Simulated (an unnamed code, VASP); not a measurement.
# AlGaAs2: VASP beside the unnamed code, part 2 of 2

Wanted: the spread between two codes on one cell, functional and k mesh. The cell is taken from a series of runs on this material, whose earlier steps may have relaxed, scaled, displaced or heated it; both programs get it as it stands.

VASP 6.6.1 and the unnamed code.

So far: Set-up; the unnamed code: single point, PBEsol.

## (3) VASP: single point, PBEsol

Level of this step: PBEsol; plane waves and PAW (Ga_d, As, Al) (VASP).

The same cell, functional, mesh and smearing now go to VASP, with its own data sets.

Lines of VASP's logs that name or quote its potential files are left out.

INCAR reads:

```
SYSTEM = AlGaAs2
PREC = Accurate
ENCUT = 500
EDIFF = 1E-06
NELM = 120
ISMEAR = -1
SIGMA = 0.02
LREAL = .FALSE.
ALGO = Normal
GGA = PS
NBANDS = 102
LORBIT = 11
LWAVE = .FALSE.
LCHARG = .FALSE.
ISIF = 2
LASPH = .TRUE.
GGA_COMPAT = .FALSE.
EFERMI = MIDGAP
KPAR = 4
```

POSCAR reads:

```
AlGaAs2
1.0
    4.0116911607      0.0000000000      0.0000000000
    0.0000000000      4.0117021963      0.0000000000
    0.0000000000      0.0000000000     33.9276930296
Ga As Al
6 12 6
Direct
    0.0000000000      0.0000000000      0.0211515738
    0.5000000000      0.5000000000      0.1042320443
    0.0000000000      0.0000000000      0.1873290268
    0.5000000000      0.5000000000      0.2704288615
    0.0000000000      0.0000000000      0.3535258440
    0.5000000000      0.5000000000      0.4366063146
    0.5000000000      0.0000000000      0.0626995308
    0.0000000000      0.5000000000      0.1457778302
    0.5000000000      0.0000000000      0.2288789442
    0.0000000000      0.5000000000      0.3119800581
    0.5000000000      0.0000000000      0.3950583575
    0.0000000000      0.5000000000      0.4783029589
    0.5000000000      0.0000000000      0.5617300923
    0.0000000000      0.5000000000      0.6453087578
    0.5000000000      0.0000000000      0.7288789442
    0.0000000000      0.5000000000      0.8124491306
    0.5000000000      0.0000000000      0.8960277961
    0.0000000000      0.5000000000      0.9794549294
    0.0000000000      0.0000000000      0.5199536498
    0.5000000000      0.5000000000      0.6035174893
    0.0000000000      0.0000000000      0.6870930905
    0.5000000000      0.5000000000      0.7706647979
    0.0000000000      0.0000000000      0.8542403991
    0.5000000000      0.5000000000      0.9378042386
```

KPOINTS reads:

```
Automatic mesh
0
Gamma
6 6 2
0 0 0
```

PAW data sets: Ga_d, As and Al (PBE family, release 64).

Command:

```bash
$ mpirun -np 4 vasp_std
```

The log of the run:

```text
[banner, memory and clock lines left out]
running    4 mpi-ranks, on    1 nodes
 distrk:  each k-point on    1 cores,    4 groups
 distr:  one band on    1 cores,    1 groups

 POSCAR found type information on POSCAR GaAsAl
 POSCAR found :  3 types and      24 ions
|                                                                             |
|               ----> ADVICE to this user running VASP <----                  |
|                                                                             |
|     You have a (more or less) 'large supercell' and for larger cells it     |
|     might be more efficient to use real-space projection operators.         |
|     Therefore, try LREAL= Auto in the INCAR file.                           |
|     Mind: For very accurate calculation, you might also keep the            |
|     reciprocal projection scheme (i.e. LREAL=.FALSE.).                      |
|                                                                             |

|                                                                             |
|               ----> ADVICE to this user running VASP <----                  |
|                                                                             |
|     You enforced a specific xc type in the INCAR file but a different       |
|     [... a line on the potential file left out ...]
|     I HOPE YOU KNOW WHAT YOU ARE DOING!                                     |
|                                                                             |

 LDA part: xc-table for (Slater+PW92), standard interpolation
 POSCAR, INCAR and KPOINTS ok, starting setup
 FFT: planning ... GRIDC
 FFT: planning ... GRID_SOFT
 FFT: planning ... GRID
 WAVECAR not read
 entering main loop
       N       E                     dE             d eps       ncg     rms          rms(c)
DAV:   1     0.139167328044E+04    0.13917E+04   -0.58467E+04  4142   0.171E+03
DAV:   2     0.166568305045E+03   -0.12251E+04   -0.11627E+04  4544   0.471E+02
DAV:   3    -0.928129317755E+02   -0.25938E+03   -0.24219E+03  4936   0.166E+02
DAV:   4    -0.116472665681E+03   -0.23660E+02   -0.23283E+02  5178   0.488E+01
DAV:   5    -0.117621674431E+03   -0.11490E+01   -0.11435E+01  5712   0.115E+01    0.110E+01
DAV:   6    -0.115316562942E+03    0.23051E+01   -0.34340E+00  5758   0.117E+01    0.606E+00
DAV:   7    -0.114876627041E+03    0.43994E+00   -0.27751E+00  4844   0.442E+00    0.167E+00
DAV:   8    -0.114853762310E+03    0.22865E-01   -0.31457E-01  5062   0.375E+00    0.455E-01
DAV:   9    -0.114855722054E+03   -0.19597E-02   -0.36297E-02  5334   0.175E+00    0.145E-01
DAV:  10    -0.114856506094E+03   -0.78404E-03   -0.76372E-03  5558   0.588E-01    0.827E-02
DAV:  11    -0.114856905101E+03   -0.39901E-03   -0.15179E-03  4824   0.231E-01    0.394E-02
DAV:  12    -0.114857023586E+03   -0.11848E-03   -0.26250E-04  4876   0.165E-01    0.126E-02
DAV:  13    -0.114857030556E+03   -0.69699E-05   -0.93372E-05  5680   0.648E-02    0.601E-03
DAV:  14    -0.114857032525E+03   -0.19690E-05   -0.13454E-05  5140   0.197E-02    0.184E-03
DAV:  15    -0.114857032642E+03   -0.11696E-06   -0.24600E-06  3306   0.191E-02
   1 F= -.11485703E+03 E0= -.11485703E+03  d E =-.279016E-11
```

From OUTCAR (step 3):

```text
ion  position               nearest neighbor table
   1  0.000  0.000  0.021-   7 2.45   7 2.45  18 2.45  18 2.45
   2  0.500  0.500  0.104-   7 2.45   7 2.45   8 2.45   8 2.45
   3  0.000  0.000  0.187-   9 2.45   9 2.45   8 2.45   8 2.45
   4  0.500  0.500  0.270-   9 2.45   9 2.45  10 2.45  10 2.45
   5  0.000  0.000  0.354-  11 2.45  11 2.45  10 2.45  10 2.45
   6  0.500  0.500  0.437-  11 2.45  11 2.45  12 2.45  12 2.45
   7  0.500  0.000  0.063-   2 2.45   2 2.45   1 2.45   1 2.45
   8  0.000  0.500  0.146-   2 2.45   2 2.45   3 2.45   3 2.45
   9  0.500  0.000  0.229-   3 2.45   3 2.45   4 2.45   4 2.45
  10  0.000  0.500  0.312-   5 2.45   5 2.45   4 2.45   4 2.45
  11  0.500  0.000  0.395-   5 2.45   5 2.45   6 2.45   6 2.45
  12  0.000  0.500  0.478-  19 2.45  19 2.45   6 2.45   6 2.45
  13  0.500  0.000  0.562-  19 2.46  19 2.46  20 2.46  20 2.46
  14  0.000  0.500  0.645-  21 2.46  21 2.46  20 2.46  20 2.46
  15  0.500  0.000  0.729-  21 2.46  21 2.46  22 2.46  22 2.46
  16  0.000  0.500  0.812-  22 2.46  22 2.46  23 2.46  23 2.46
  17  0.500  0.000  0.896-  24 2.46  24 2.46  23 2.46  23 2.46
  18  0.000  0.500  0.979-  24 2.45  24 2.45   1 2.45   1 2.45
  19  0.000  0.000  0.520-  12 2.45  12 2.45  13 2.46  13 2.46
  20  0.500  0.500  0.604-  13 2.46  13 2.46  14 2.46  14 2.46
  21  0.000  0.000  0.687-  14 2.46  14 2.46  15 2.46  15 2.46
  22  0.500  0.500  0.771-  16 2.46  16 2.46  15 2.46  15 2.46
  23  0.000  0.000  0.854-  17 2.46  17 2.46  16 2.46  16 2.46
  24  0.500  0.500  0.938-  18 2.45  18 2.45  17 2.46  17 2.46

  LATTYP: Found a simple tetragonal cell.
 ALAT       =     4.0116911607
 C/A-ratio  =     8.4572046228

 Subroutine GETGRP returns: Found  8 space group operations
 (whereof  4 operations were pure point group operations)

The static configuration has the point symmetry C_2v.
 The point group associated with its full space group is D_2d.

 Found     20 irreducible k-points:

   k-points           NKPTS =     20   k-points in BZ     NKDIM =     20   number of bands    NBANDS=    102

   dimension x,y,z NGX =    30 NGY =   30 NGZ =  250
   dimension x,y,z NGXF=    60 NGYF=   60 NGZF=  500

   ENCUT  =  500.0 eV  36.75 Ry    6.06 a.u.   7.31  7.31 61.86*2*pi/ulx,y,z

   NELECT =     156.0000    total number of electrons

 k-points in reciprocal lattice and weights: Automatic mesh
   0.00000000  0.00000000  0.00000000       0.014
   0.16666667  0.00000000  0.00000000       0.056
   0.33333333  0.00000000  0.00000000       0.056
   0.50000000  0.00000000  0.00000000       0.028
   0.16666667  0.16666667  0.00000000       0.056
   0.33333333  0.16666667  0.00000000       0.111
   0.50000000  0.16666667  0.00000000       0.056
   0.33333333  0.33333333  0.00000000       0.056
   0.50000000  0.33333333  0.00000000       0.056
[...]
0.50000000  0.33333333  0.50000000       0.056
   0.50000000  0.50000000  0.50000000       0.014

 average (electrostatic) potential at core
       1 -66.0538       2 -66.0297       3 -66.0273       4 -66.0273       5 -66.0297
       6 -66.0539       7 -50.0144       8 -50.0113       9 -50.0104      10 -50.0113
      11 -50.0144      12 -49.8448      13 -49.7030      14 -49.7051      15 -49.7055
      16 -49.7051      17 -49.7030      18 -49.8448      19 -76.1922      20 -76.2389
      21 -76.2403      22 -76.2403      23 -76.2389      24 -76.1922

 E-fermi :   4.3284

 k-point     1 :       0.0000    0.0000    0.0000
  band No.  band energies     occupation
    ...
     74       3.4927      2.00000
     75       3.4927      2.00000
     76       3.7939      2.00000
     77       3.8531      2.00000
     78       3.8531      2.00000
     79       4.8037      0.00000
     80       4.9354      0.00000
     81       5.1208      0.00000
     82       5.3218      0.00000
     83       5.4235      0.00000
    ...

 k-point     2 :       0.1667    0.0000    0.0000
  band No.  band energies     occupation
    ...
     74       3.3406      2.00000
     75       3.4599      2.00000
     76       3.4721      2.00000
     77       3.5143      2.00000
     78       3.7581      2.00000
     79       5.4122      0.00000
     80       5.5872      0.00000
     81       5.6754      0.00000
     82       5.6829      0.00000
     83       5.7454      0.00000
    ...

 k-point     3 :       0.3333    0.0000    0.0000
  band No.  band energies     occupation
    ...
     74       2.9882      2.00000
     75       2.9960      2.00000
     76       3.1455      2.00000
     77       3.2493      2.00000
     78       3.3961      2.00000
     79       5.3124      0.00000
     80       5.3439      0.00000
     81       5.8160      0.00000
     82       5.9436      0.00000
     83       6.0652      0.00000
    ...

  Total        0.7617983      0.7618025      0.7415285      0.0000000      0.0000000      0.0000000
  in kB        2.2353219      2.2353342      2.1758450      0.0000000      0.0000000      0.0000000
  external PRESSURE =       2.2155004 kB  Pullay stress =       0.0000000 kB

  energy-cutoff  :      500.00
  volume of cell :      546.02
      direct lattice vectors                 reciprocal lattice vectors
     4.011691161  0.000000000  0.000000000     0.249271432  0.000000000  0.000000000
     0.000000000  4.011702196  0.000000000     0.000000000  0.249270746  0.000000000
     0.000000000  0.000000000 33.927693030     0.000000000  0.000000000  0.029474447

 POSITION                                       TOTAL-FORCE (eV/Angst)
 -----------------------------------------------------------------------------------
      0.00000      0.00000      0.71762         0.000000      0.000000      0.001290
      2.00585      2.00585      3.53635         0.000000      0.000000     -0.000099
      0.00000      0.00000      6.35564         0.000000      0.000000      0.000079
      2.00585      2.00585      9.17503         0.000000      0.000000     -0.000079
      0.00000      0.00000     11.99432         0.000000      0.000000      0.000099
      2.00585      2.00585     14.81305         0.000000      0.000000     -0.001290
      2.00585      0.00000      2.12725         0.000000      0.000000     -0.000561
      0.00000      2.00585      4.94591         0.000000      0.000000     -0.000073
      2.00585      0.00000      7.76533         0.000000      0.000000      0.000000
      0.00000      2.00585     10.58476         0.000000      0.000000      0.000073
      2.00585      0.00000     13.40342         0.000000      0.000000      0.000561
      0.00000      2.00585     16.22772         0.000000      0.000000     -0.010157
      2.00585      0.00000     19.05821         0.000000      0.000000      0.000548
      0.00000      2.00585     21.89384         0.000000      0.000000      0.000105
      2.00585      0.00000     24.72918         0.000000      0.000000      0.000000
      0.00000      2.00585     27.56452         0.000000      0.000000     -0.000105
      2.00585      0.00000     30.40016         0.000000      0.000000     -0.000548
      0.00000      2.00585     33.23065         0.000000      0.000000      0.010157
      0.00000      0.00000     17.64083         0.000000      0.000000     -0.002135
      2.00585      2.00585     20.47596         0.000000      0.000000     -0.000228
      0.00000      0.00000     23.31148         0.000000      0.000000     -0.000043
      2.00585      2.00585     26.14688         0.000000      0.000000      0.000043
      0.00000      0.00000     28.98241         0.000000      0.000000      0.000228
      2.00585      2.00585     31.81753         0.000000      0.000000      0.002135
 -----------------------------------------------------------------------------------
    total drift:                                0.000000      0.000000     -0.001105

  FREE ENERGIE OF THE ION-ELECTRON SYSTEM (eV)
  ---------------------------------------------------
  free  energy   TOTEN  =      -114.8570326417 eV

  energy  without entropy=     -114.8570326417  energy(sigma->0) =     -114.85703264

 total charge
# of ion       s       p       d       tot
------------------------------------------
    1        0.880   0.794   9.994  11.668
    2        0.883   0.799   9.994  11.676
    3        0.883   0.799   9.993  11.675
    4        0.883   0.799   9.993  11.675
    5        0.883   0.799   9.994  11.676
    6        0.880   0.794   9.994  11.668
    7        1.211   1.589   0.031   2.831
    8        1.212   1.588   0.031   2.831
    9        1.212   1.588   0.031   2.831
   10        1.212   1.588   0.031   2.831
   11        1.211   1.589   0.031   2.831
   12        1.204   1.634   0.028   2.865
   13        1.197   1.677   0.024   2.899
   14        1.197   1.678   0.024   2.899
   15        1.197   1.678   0.024   2.899
   16        1.197   1.678   0.024   2.899
   17        1.197   1.677   0.024   2.899
   18        1.204   1.634   0.028   2.865
   19        0.404   0.368   0.000   0.772
   20        0.403   0.366   0.000   0.768
   21        0.402   0.366   0.000   0.768
   22        0.402   0.366   0.000   0.768
   23        0.403   0.366   0.000   0.768
   24        0.404   0.368   0.000   0.772
--------------------------------------------------
tot         22.161  26.583  60.293 109.036

[... 3 further parts left out ...]
```

The run ends at a pressure of 0.22 GPa, with forces up to 0.010 eV/Å.

## (4) Differences

Known differences besides the potentials themselves: the data sets hold 276 valence electrons in the unnamed code (on its PAW soft_1 files) and 156 in VASP; the unnamed code makes its cores anew for this functional, VASP keeps those of its PBE data sets; the unnamed code takes its cutoff from its data sets, VASP runs at 500 eV. Total energies have different zeros and are not compared.

Both answers:

| quantity | unnamed code | VASP | difference |
| --- | --- | --- | --- |
| pressure (GPa) | 0.01 | 0.22 | -0.21 |
| gap on the k mesh (eV) | 0.942 | 0.951 | -0.009 |

The largest component of a force difference here is 11 meV/Å. A gap on the mesh is an upper bound, since the band edges may lie between its points.

## (5) What came out

| Quantity | Value |
| --- | --- |
| difference in gap on the k mesh (single point, PBEsol) | -0.0088 eV |

The difference in gap on the k mesh is -0.0088 eV (single point, PBEsol), within the 0.08 eV picked in this series as the mark of a large difference. The data sets hold unlike numbers of valence electrons (276 in the unnamed code and 156 in VASP), so part of the differences may come from the potentials. How closely two codes agree says nothing of how well the functional describes the real material.

[Lines on the potential files, build, host, timing and source positions are cut from VASP's logs without a mark.]

[Logs are printed without paths, hosts, clocks, repeated set-up lines and the standing remarks that a program may print on its own settings, such as how far it seeks lower states.]

[Hosts, paths, dates, database ids (printed as entryN), source tags and the programs' standing remarks are cut or masked in the printed files.]

[VASP runs that did not converge can be left out without a line of their own.]
